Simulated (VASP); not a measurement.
# InGaN$_{2}$ (ordered alloy on zincblende lattice): gaps by functional in VASP

```
Ga In N
1.0
     1.67714    0.96830    5.52353
    -1.67714    0.96830    5.52353
     0.00000   -1.93660    5.52353
Ga In N
1 1 2
Direct
  0.99897 0.99897 0.99897
  0.49947 0.49947 0.49947
  0.36841 0.36841 0.36841
  0.88315 0.88315 0.88315
```

All runs share this cell. Band v is the last that the valence electrons fill when counted band by band, and c is the next. A negative gap between them is a band overlap, as in a metal.

```
 level  gap (eV)  least direct gap (eV)  pressure (GPa)
   PBE      0.21                   0.21             5.0
   LDA      0.22                   0.22            -4.5
PBEsol      0.17                   0.17            -0.6
```

Cost: 3 timed runs behind this (inputs of 4 atoms) took 3.8 to 4.3 min of wall time each, on one MPI rank of Intel Xeon Platinum 8488C. The hosts were shared with other jobs.
